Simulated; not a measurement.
HfTi₉: short dynamics, then relaxation

A packing of 20 atoms, thrown in at random and pushed apart as soft spheres with like charges further apart (2 Hf, 18 Ti) went through Langevin stages in a fixed cell of 19.18 Å³/atom, at one k point, without spin and with a Fermi–Dirac width of kT (0.05 eV at least). All numbers below come from an electronic-structure code, DFT PBE, scalar-relativistic, plane waves, PAW.

```json
{"thermostat (K)": "2900", "duration (fs)": "72", "friction (1/fs)": "0.030", "cutoff (eV)": "320", "mean T (K)": "2277", "mean P (GPa)": "1.6", "mean square displacement (Å²)": "0.11"}
{"thermostat (K)": "2900", "duration (fs)": "105", "friction (1/fs)": "0.030", "cutoff (eV)": "420", "mean T (K)": "2855", "mean P (GPa)": "3.0", "mean square displacement (Å²)": "0.32"}
{"thermostat (K)": "2090", "duration (fs)": "102", "friction (1/fs)": "0.030", "cutoff (eV)": "420", "mean T (K)": "1759", "mean P (GPa)": "1.2", "mean square displacement (Å²)": "0.27"}
{"thermostat (K)": "1160", "duration (fs)": "129", "friction (1/fs)": "0.030", "cutoff (eV)": "420", "mean T (K)": "1295", "mean P (GPa)": "-2.1", "mean square displacement (Å²)": "0.24"}
{"thermostat (K)": "300", "duration (fs)": "198", "friction (1/fs)": "0.030", "cutoff (eV)": "420", "mean T (K)": "319", "mean P (GPa)": "-4.4", "mean square displacement (Å²)": "0.14"}
```

Means run over the second half of a stage; pressure includes the kinetic part; displacements count from the stage's start, the atoms' common shift taken off. In so short a run the atoms moved about a bond length or less in the hot stages, so this is an annealed packing, not a quenched equilibrium liquid.

Cell and atoms were then relaxed on coarser meshes and computed once more: Settings: cutoff 420 eV, Γ-centred mesh 3×4×4 on the computed 20-atom cell, Gaussian smearing of 0.10 eV; no spin polarisation.

Q: What structure is left?

A: One draw of many: 17.88 Å³/atom with no gap on the mesh, 0.05 eV/atom above the elements' standard states (static lattices, no corrections for gases) (a random packing after short dynamics, relaxed).

Counting as bonded all pairs within 1.3 times the summed covalent radii:

```json
{"atom → neighbour": "Hf → Hf", "mean count": "1.00", "mean length (Å)": "3.08", "spread (Å)": "0.00"}
{"atom → neighbour": "Hf → Ti", "mean count": "15.50", "mean length (Å)": "3.30", "spread (Å)": "0.48"}
{"atom → neighbour": "Ti → Hf", "mean count": "1.72", "mean length (Å)": "3.30", "spread (Å)": "0.48"}
{"atom → neighbour": "Ti → Ti", "mean count": "13.67", "mean length (Å)": "3.15", "spread (Å)": "0.43"}
```

Angles between all pairs of such bonds at an atom (mean ± spread): 95 ± 36° at Hf, 95 ± 36° at Ti.

```xyz
20
Lattice="6.8471 -0.0556 0.1719 -0.0670 7.1319 -0.1245 0.1685 -0.1381 7.3303" Properties=species:S:1:pos:R:3 pbc="T T T"
Ti    3.1083    1.9295    4.5535
Ti    6.0398    4.7400    5.3314
Ti    0.7790    5.3882    0.0108
Ti    4.9196    2.5893    6.7385
Ti    6.3643    6.0004    2.7071
Ti    6.3498    0.2979    7.1329
Ti    4.2842    6.6618    4.3884
Ti    2.5963    5.9120    2.2066
Ti    2.6287    3.3829    0.9901
Ti    6.4403    3.2183    1.6305
Ti    0.9902    2.5689    6.2164
Ti    4.6925    5.3193    0.5847
Ti    1.2115    6.7589    4.7325
Ti    4.3542    3.9529    3.1709
Ti    3.0416    4.5521    5.7285
Ti    4.5248    1.0931    2.0532
Ti    1.2799    3.8949    3.6204
Ti    6.1049    1.7096    4.3207
Hf    3.0723    0.2630    7.0598
Hf    1.3425    1.2028    2.2545
```

The final mesh leaves forces up to 0.28 eV/Å and stresses up to 0.7 GPa: the relaxation ran on a coarser mesh, so the cell's shape, its bonds and its energy belong partly to that mesh.

The relaxation stopped before its thresholds.

The k mesh is coarse. Spin-orbit coupling is left out, which matters for the bands of heavy elements.

Cost: 6 runs of about 57 core-minutes in all (earlier runs that led there not counted), on Intel Xeon Platinum 8175M (Skylake/Cascade Lake) (shared hosts).